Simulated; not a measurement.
## LuPO₄ in the scheelite structure: a workflow

Computed with an electronic-structure code (plane waves, PAW, 500 eV cutoff): r²SCAN, scalar-relativistic, no spin polarisation, Γ-centred 6×6×6 mesh, 0.05 eV Gaussian smearing. The datasets are the program's generated set soft_2.

The compound is reported in the structure type of the start.

The first cell:

```cif
data_structure
_symmetry_space_group_name_H-M 'P 1'
_symmetry_Int_Tables_number 1
_cell_length_a 6.0156
_cell_length_b 6.0156
_cell_length_c 6.0156
_cell_angle_alpha 134.575
_cell_angle_beta 134.575
_cell_angle_gamma 66.192
_cell_volume 108.75
loop_
_atom_site_label
_atom_site_type_symbol
_atom_site_fract_x
_atom_site_fract_y
_atom_site_fract_z
_atom_site_occupancy
P1 P 0.25000 0.75000 0.50000 1
P2 P 0.50000 0.50000 0.00000 1
Lu1 Lu 0.75000 0.25000 0.50000 1
Lu2 Lu 0.00000 0.00000 0.00000 1
O1 O 0.09420 0.98630 0.40930 1
O2 O 0.57700 0.68490 0.59070 1
O3 O 0.73630 0.82700 0.39210 1
O4 O 0.43490 0.34420 0.60790 1
O5 O 0.65580 0.26370 0.09070 1
O6 O 0.17300 0.56510 0.90930 1
O7 O 0.01370 0.42300 0.10790 1
O8 O 0.31510 0.90580 0.89210 1
```

The first steps of the search for zero pressure:

```tsv
run	level	k-mesh	kind	V (Å³/atom)	P (GPa)	gap on the mesh (eV)
1	PBE, 420 eV	6×6×6	cell and atoms relaxed	10.73	0.0	5.81
2	r²SCAN	6×6×6	shape and atoms relaxed, volume fixed	10.73	-5.2	6.44
```

Question: At which volume does r²SCAN reach zero pressure?

Answer: 10.40 Å³/atom, about 14.8 % over the start.

The steps that followed:

```tsv
run	level	k-mesh	kind	V (Å³/atom)	P (GPa)	E − E(final) (meV/atom)	gap on the mesh (eV)
3	r²SCAN	6×6×6	shape and atoms relaxed, volume fixed	10.36	0.7	0.1	6.61
4	r²SCAN	6×6×6	shape and atoms relaxed, volume fixed	10.40	0.0	0.0	6.59
```

The final structure (symmetry read at 0.01 Å). The structure is tetragonal, space group I4_1/a (No. 88). The conventional cell has a = 4.763 Å, b = 4.763 Å, c = 11.004 Å, α = 90.00°, β = 90.00°, γ = 90.00°. P (site symmetry -4) is surrounded by 4 O at 1.55 Å. Lu (site symmetry -4) has 8 O at 2.30 to 2.37 Å as nearest neighbours. Around O (site symmetry 1) lie 1 P at 1.55 Å. (Neighbours are counted to 15 % beyond the shortest distance.)

```tsv
atom	site	symmetry	x	y	z
P	4b	-4..	0.5000	0.0000	0.2500
Lu	4a	-4..	0.0000	0.5000	0.2500
O	16f	1	0.6295	0.7565	0.3244
```

At the final geometry the gap, band path included, is 6.59 eV. The equation of state gives B0 = 180 GPa and B0′ = 5.4. Against the elements' standard states, run alike and uncorrected, the formation energy is -3.19 eV/atom. The runs in the table took roughly 12 core-minutes.

**What lies behind the numbers.**

Within 0.6 eV of the edges the projected states are 95 % O 2p at the top of the valence band and 84 % Lu 5d at the bottom of the conduction band. Crossing the gap moves an electron from the anion's filled p shell to the metal's empty orbitals, as in ionic insulators.

Semilocal functionals underestimate band gaps, commonly by a third or more. These numbers lack spin–orbit coupling.
